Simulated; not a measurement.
# Structure relaxation of Zr2HBr2

All numbers below come from an electronic-structure code, DFT PBE, scalar-relativistic, plane waves, PAW. Cutoff 420 eV, Γ-centred k mesh, Gaussian smearing, no spin polarisation in the final step.

The start puts Zr2HBr2 on the sites of a reported Mn2ZnAs2 cell (P-3m1, No. 164), with H in place of Zn, Zr in place of Mn, Br in place of As, at a guessed volume.

```
CELL_PARAMETERS angstrom
4.35632 0.00000 0.00000
-2.17816 3.77269 0.00000
0.00000 0.00000 6.98457
ATOMIC_POSITIONS crystal
Zr 0.33333 0.66667 0.36944
Zr 0.66667 0.33333 0.63056
H 0.00000 0.00000 0.00000
Br 0.33333 0.66667 0.76793
Br 0.66667 0.33333 0.23207
```

Cell and atoms relax at zero pressure; the relaxation can't lower the symmetry of the start.

Formation energies are uncorrected and refer to the elements' standard structures at the same level (H₂ as a molecule).

Problem. Which crystal results?

Solution. It keeps P-3m1 (No. 164). Conventional cell: a = 4.449 Å, c = 6.172 Å. Zr has 4 Br at 2.70 Å, 3 Zr at 3.18 Å, 3 H at 3.35 Å and 1 Br at 3.47 Å; H has 6 Br at 2.89 Å and 6 Zr at 3.35 Å; Br has 4 Zr at 2.70 Å and 3 H at 2.89 Å.

```cif
data_structure
_symmetry_space_group_name_H-M 'P-3m1'
_symmetry_Int_Tables_number 164
_cell_length_a 4.4489
_cell_length_b 4.4489
_cell_length_c 6.1720
_cell_angle_alpha 90.000
_cell_angle_beta 90.000
_cell_angle_gamma 120.000
_cell_volume 105.79
loop_
_atom_site_label
_atom_site_type_symbol
_atom_site_symmetry_multiplicity
_atom_site_Wyckoff_symbol
_atom_site_fract_x
_atom_site_fract_y
_atom_site_fract_z
_atom_site_occupancy
Zr1 Zr 2 d 0.33333 0.66667 0.34839 1
H1 H 1 a 0.00000 0.00000 0.00000 1
Br1 Br 2 d 0.33333 0.66667 0.78620 1
```

Problem. What are its volume, energy, density and gap?

Solution. The volume per atom is 21.16 Å³, the density is 5.39 g/cm³ and the energy over the elements is 0.06 eV/atom. The gap on the 12×12×6 mesh is 0 eV (a metal).

The final run used a 12×12×6 mesh on its 5-atom cell and 0.10 eV smearing. For metals, differences of a few meV/atom aren't resolved. A structure relaxed within its symmetry needn't be a true minimum.

Cost: 3 runs of about 3.7 core-minutes in all, on Arm Neoverse V1 (shared hosts).